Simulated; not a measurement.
**IrS: convergence with scf exx energy threshold**

Crystal: IrS.

```
Ir S
1.0
     0.00000    2.67211    2.67211
     2.67211    0.00000    2.67211
     2.67211    2.67211    0.00000
Ir S
1 1
Direct
  0.00000 0.00000 0.00000
  0.50000 0.50000 0.50000
```

The cell was built by a generator and needn't be a form met in nature.

- Program: an electronic-structure code
- Task: convergence study
- Functional: HSE06
- Potentials or basis: built-in PAW
- Cutoff: 420 eV (not typed: the program's choice for these potentials)
- k mesh: 5 × 5 × 5
- Occupations: gaussian, width 0.05 eV
- Spin: no spin polarisation

These are the settings of the first run; the series varies scf exx energy threshold, with any setting tied to it.

Hardware: 2 threads of Intel(R) Xeon(R) Platinum 8259CL CPU @ 2.50GHz (Skylake/Cascade Lake) (shared host).

```
scf exx energy threshold  energy less the tightest run, at zero smearing (meV/atom)  SCF cycles  CPU time (s)  peak memory (GiB)
                    0.01                                                       0.00          15            24               0.81
                   0.001                                                       0.00          15            24                0.8
                  0.0001                                                       0.00          15            25                0.8
                   1e-05                                                       0.00          15            24                0.8
                   1e-06                                                       0.00          15            24                0.8
                   1e-07                                                       0.00          18            26                0.8
```

Against the tightest run, the energy stays within 1 meV/atom from 0.01 on. The tightest run that finished is the yardstick and may itself not be fully converged.

Caveat, for the tightest run too: the k mesh is coarse (spacing up to 0.41 Å⁻¹), so the values aren't converged, least of all with exact exchange. The run has no spin-orbit coupling, so splittings on Ir are missing.
